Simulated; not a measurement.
Input

```yaml
crystal:
  lattice:
    - [4.3469081016, 0.0, 0.0]
    - [-2.1734540508, 3.7645328439, 0.0]
    - [0.0, 0.0, 2.3367501877]
  atoms:
    - { symbol: Cr, position: [1.0, 0.0, 0.0] }
    - { symbol: Cr, position: [0.3333333333, 0.6666666667, 0.5] }
    - { symbol: Cr, position: [0.6666666667, 0.3333333333, 0.5] }
hamiltonian:
  xc: blyp
  pseudopotentials:
    kind: paw
    paw:
      Cr: "pseudopotentials/Cr.paw"
basis:
  ecutwfc: 420
  fft_grid_basis: typed
kpoints:
  mp_grid: { grid: [10, 10, 15], shift: [0, 0, 0] }
magnetization:
  spin_polarized: false
scf:
  occupations: { method: fermi_dirac, width: 0.1 }
  lower_state_search: "off"
output:
  stress: true
```

Terminal output

```
Engine: dft, x86_64-unknown-linux-gnu
Pseudopotentials: kind: paw
Pseudopotential: Cr, paw, valence charge 14, recommended cutoff 420 eV (normal) 
Functional definition: BLYP
  parameter beta = 0.0042
  parameter a = 0.04918
  parameter b = 0.132
  parameter c = 0.2533
  parameter d = 0.349
  exchange = b88_x(beta = beta)
  correlation = lyp_c(a = a, b = b, c = c, d = d)
Crystal: 3 atoms, lattice volume = 38.239 Å³
Basis set: ecut = 420 eV, 745 PW (Γ), exchange–correlation on 60×60×32 points (8 copies of the dense FFT grid, shifted against one another)
Bands: 26, of which v1, the nominal top of the filled ones, is band 21 counted from 1 (20 counted from 0)
Symmetry: 24 space group operations
Space group: P6/mmm (ITA 191), of the structure as read, at distance tolerance 3.4e-5 Å
k-points: 112 of 1500
Non-local potential: Cr, projectors of the file, l = 0: 3, l = 1: 2, l = 2: 3, l = 3: 1
PAW form: soft (Blöchl's): semilocal exchange-correlation on the pseudo side does not see the compensation charge
PAW frozen core: Cr, regenerated for the run's functional, and the local potential with it (the file was generated under x = pbe(κ = 0.804, μ = 0.2195149727645171), c = pbe(β = 0.06672455060314922))
PAW one-centre angular grid: Cr, 590 points (default); XC on 64 Gauss nodes
Initial density: superposition of atomic densities (neutral atoms: chi_scale 0, normalization atom), corrected by the library's trained network
Initial wavefunctions: pseudopotential atomic-orbital guess
Functional: x = b88, c = lyp
SCF iter   1: F=—  HF=-10152.932553 eV  |F-HF|=—  |Δ(HF+E_count)|=         —  Δρ=3.94e-2  dr2=6.70e-1  ethr=1.77e-3  ⟨swp⟩=3.2  Hψ=8879  notcnv=0
SCF iter   2: F=—  HF=-10152.858759 eV  |F-HF|=—  |Δ(HF+E_count)|=   7.38e-2  Δρ=1.93e-2  dr2=2.13e-1  ethr=1.60e-3  ⟨swp⟩=2.0  Hψ=4114  notcnv=0
SCF iter   3: F=—  HF=-10152.845798 eV  |F-HF|=—  |Δ(HF+E_count)|=   1.30e-2  Δρ=5.40e-3  dr2=1.43e-2  ethr=5.08e-4  ⟨swp⟩=1.6  Hψ=3083  notcnv=0
SCF iter   4: F=—  HF=-10152.844336 eV  |F-HF|=—  |Δ(HF+E_count)|=   1.46e-3  Δρ=1.23e-3  dr2=5.39e-4  ethr=3.40e-5  ⟨swp⟩=2.0  Hψ=3822  notcnv=0
SCF iter   5: F=—  HF=-10152.844434 eV  |F-HF|=—  |Δ(HF+E_count)|=   9.76e-5  Δρ=3.89e-4  dr2=3.88e-5  ethr=1.28e-6  ⟨swp⟩=2.2  Hψ=3603  notcnv=0
SCF iter   6: F=—  HF=-10152.844517 eV  |F-HF|=—  |Δ(HF+E_count)|=   8.28e-5  Δρ=1.03e-4  dr2=3.59e-6  ethr=9.25e-8  ⟨swp⟩=2.0  Hψ=3968  notcnv=0
SCF iter   7: F=—  HF=-10152.844516 eV  |F-HF|=—  |Δ(HF+E_count)|=   4.93e-7  Δρ=2.02e-5  dr2=1.58e-7  ethr=8.54e-9  ⟨swp⟩=1.8  Hψ=3051  notcnv=0
SCF iter   8: F=-10152.844516 eV  HF=-10152.844516 eV  |F-HF|=1.82e-12  |Δ(HF+E_count)|=   1.23e-9  Δρ=3.08e-6  dr2=2.65e-9  ethr=2.38e-10  ⟨swp⟩=3.2  Hψ=8270  notcnv=0
SCF 1 converged in 8 iterations: F = -10152.844516 eV  dr2 = 2.65e-9
SCF converged after 8 iterations
Free energy (F): -10152.844516 eV
Harris-Foulkes:  -10152.844516 eV  (|F-HF|=1.82e-12)
Internal energy: -10152.677569 eV  (E = F + TS)
E sigma→0 (E₀):  -10152.761042 eV
Entropy (-TS):   -0.166947 eV (-55.649 meV/atom)
Fermi energy:    17.716148 eV
--- Per-component energies (eV) ---
  E_band       = -492.091536
  E_kinetic    = 1028.305640
  E_local      = -3837.626568  (includes V_loc(G=0)·N_el)
  E_nonlocal   = 237.858472
  E_hartree    = 1661.566738
  E_xc         = -412.434234
  E_vxc        = -524.680672  (∫ρ·V_xc dr)
  E_paw        = -3613.572267  (= ΣΔE_a)
  E_vpaw       = -719.079939  (= ΣTr[D̂ρ^β])
  E_aug_tail   = 0.000960  (compensation charges beyond the density's cutoff)
  E_ewald      = -5216.820679
  E_core_change = 0.044371  (= ΣΔE_core)
  E_smearing   = -0.166947  (= −TS)
  E_closure    = 0.000000  (closes the sum)
  Σ components = -10152.844516   (vs F -10152.844516, Δ=0.00e0)
--- Stress (GPa, compression-positive) ---
       -7.689350       0.000000       0.000000
       -0.000000      -7.689350       0.000000
        0.000000       0.000000      -7.619968
  P = ⅓ Tr σ = -7.6662 GPa (-76.662 kbar)
```

The BLYP equation of state behind this (3 atoms in its input) took 2.9 s of wall time on 2 threads of Intel Xeon Platinum 8259CL (Skylake/Cascade Lake). The host was shared with other jobs. The program was a development build.
